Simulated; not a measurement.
## ZrS2 (fluorite): gap against strain (xy shear, engineering strain (angle))

ZrS2 built on the fluorite prototype, relaxed with r2SCAN in a PAW code, then strained (xy shear, engineering strain (angle); angles, axes as in the cell below) with the atoms relaxed again within the symmetry that is left. It is cubic, Fm-3m (No. 225); a = 6.257 Å in the conventional setting, 20.41 Å³ an atom. Zr is surrounded by 8 S at 2.71 Å; S is surrounded by 4 Zr at 2.71 Å. The cell comes from a prototype generator: it can be a known phase or a hypothetical one. Spin polarisation is off.

```yaml
crystal:
  lattice:
    - [0.00000, 3.12836, 3.12836]
    - [3.12836, 0.00000, 3.12836]
    - [3.12836, 3.12836, 0.00000]
  atoms:
    - { symbol: Zr, position: [0.00000, 0.00000, 0.00000] }
    - { symbol: S, position: [0.25000, 0.25000, 0.25000] }
    - { symbol: S, position: [0.75000, 0.75000, 0.75000] }
```

Gaps are the least over each mesh (HSE06 6×6×6 when unstrained) and the special points, which keep their unstrained names.

| strain (%) | gap, HSE06 (eV) | edges, HSE06 |
| --- | --- | --- |
| -5.0 | 0.565 | X → Γ |
| 0.0 | 0.586 | X → Γ |
| +1.59 | 0.584 | X → Γ |
| +4.91 | 0.566 | X → Γ |

The meshes of the hybrids are coarse, so their gaps aren't converged to the digits shown.

Cost: 4 timed runs behind this (HSE06 single point; inputs of 3 atoms) took 52 s to 3.1 min of wall time each, on 2 to 4 threads of Arm Neoverse N1 or Intel Xeon Platinum 8559C (Emerald Rapids), where recorded. Some hosts were shared, so the times are rough. The program was a development build.
